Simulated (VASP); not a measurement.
Write the native input for VASP 6.6.1 that does the following.

```yaml
Task: relaxation of cell and atoms
Functional: LDA
Potentials_or_basis: VASP PAW LDA potentials, release 64 (Rh_pv, Pt)
Cutoff: 600 eV
k_mesh: 7 × 7 × 7
Occupations: fermi-dirac, width 0.05 eV
Spin: spin-orbit coupling, no magnetisation
Further_INCAR_settings: ALGO = Normal; EDIFF = 1e-07; IBRION = 2; EDIFFG = -0.01; NSW = 40; ISIF = 3
```

The structure of PtRh lies in POSCAR:

```
PtRh
1.0
    0.0000000000      2.5833300000      2.5833300000
    2.5833300000      0.0000000000      2.5833300000
    2.5833300000      2.5833300000      0.0000000000
Rh Pt
1 1
Direct
    0.5000000000      0.5000000000      0.5000000000
    0.0000000000      0.0000000000      0.0000000000
```

The cell was built by a generator and needn't be a form met in nature.

These files were run (other wordings do the same):

INCAR

```
PREC = Accurate
ENCUT = 600
EDIFF = 1E-7
ISMEAR = -1
SIGMA = 0.05
LREAL = F
LASPH = T
NELM = 100
ALGO = Normal
ISIF = 3
LWAVE = F
LCHARG = F
MAGMOM = 0 0 0 0 0 0
LORBIT = 11
LSORBIT = T
GGA_COMPAT = F
LMAXMIX = 4
GGA = CA
IBRION = 2
NSW = 40
EDIFFG = -0.01
```

KPOINTS

```
Automatic mesh
0
Gamma
  7 7 7
```

Potentials or basis: VASP PAW LDA potentials, release 64 (Rh_pv, Pt).

The run is started by

```bash
$ cat potpaw_LDA.64/Rh_pv/POTCAR potpaw_LDA.64/Pt/POTCAR > POTCAR
$ mpirun -np 1 vasp_ncl > vasp.out
```

Results of the run:

The relaxed volume is 16.25 Å³/atom, the relaxed cell is a = 3.582 Å, b = 3.582 Å, c = 3.582 Å, α = 60.00°, β = 60.00°, γ = 60.00° and the space group after relaxing (to 0.05 Å) is Fm-3m (No. 225). The energy gained by relaxing is 37.6 meV/atom and the ionic steps are 7. The pressure after relaxing is 0.0 GPa and the valence electrons inside the program's atomic spheres are Rh 13.84; Pt 9.35.

It took 4 min on 1 thread of Intel(R) Xeon(R) Platinum 8559C (Emerald Rapids), with other jobs on the host, peak memory 0.26 GiB.
